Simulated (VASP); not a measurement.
The system is SiC.

```
CELL_PARAMETERS angstrom
0.00000 2.41751 2.41751
2.41751 0.00000 2.41751
2.41751 2.41751 0.00000
ATOMIC_POSITIONS crystal
Si 0.00000 0.00000 0.00000
C 0.50000 0.50000 0.50000
```

The cell was built by a generator and needn't be a form met in nature.

```yaml
Program: VASP 6.6.1
Task: relaxation of cell and atoms
Functional: PBE
Potentials_or_basis: VASP PAW PBE potentials, release 64 (Si, C)
Cutoff: 600 eV
k_mesh: 10 × 10 × 10
Occupations: gaussian, width 0.05 eV
Spin: no spin polarisation
```

At the start: pressure -38.4 GPa; volume 14.13 Å³/atom.

Task: How do energy, volume and symmetry change on relaxing?

Result: Over 15 steps the energy falls by 1131.9 meV/atom and the volume is 8.36 Å³/atom (-40.8 %); space group Fm-3m (No. 225, to 0.05 Å).

The path:
```csv
step,energy change (eV),largest force (eV/Å),pressure (GPa),volume (Å³)
1,0.0000,0.0000,-38.36,28.26
2,-2.2627,0.0000,2.02,16.56
3,-2.2637,0.0000,0.42,16.69
4,-2.2631,0.0000,-1.52,16.89
5,-2.2631,0.0000,-1.48,16.88
6,-2.2632,0.0000,-1.33,16.87
7,-2.2632,0.0000,-1.33,16.87
8,-2.2632,0.0000,-1.32,16.87
9,-2.2632,0.0000,-1.31,16.87
10,-2.2633,0.0000,-1.29,16.86
11,-2.2633,0.0000,-1.24,16.86
12,-2.2634,0.0000,-1.14,16.85
13,-2.2635,0.0000,-0.94,16.83
14,-2.2637,0.0000,-0.56,16.79
15,-2.2638,0.0000,0.20,16.72
```

Final structure:
```yaml
crystal:
  lattice:
    - [0.00000, 2.02938, 2.02938]
    - [2.02938, 0.00000, 2.02938]
    - [2.02938, 2.02938, 0.00000]
  atoms:
    - { symbol: Si, position: [0.00000, 0.00000, 0.00000] }
    - { symbol: C, position: [0.50000, 0.50000, 0.50000] }
```

Caveat: the volume moved by over 15 % at a fixed basis, so the end points are rough.

Run time: the PBE cell relaxation behind this (2 atoms in its input) took 44 s of wall time on one MPI rank of Intel Xeon Platinum 8488C (Sapphire Rapids). The command was `mpirun -np 1 vasp_std > vasp.out`. The host was shared with other jobs, which can slow a run.
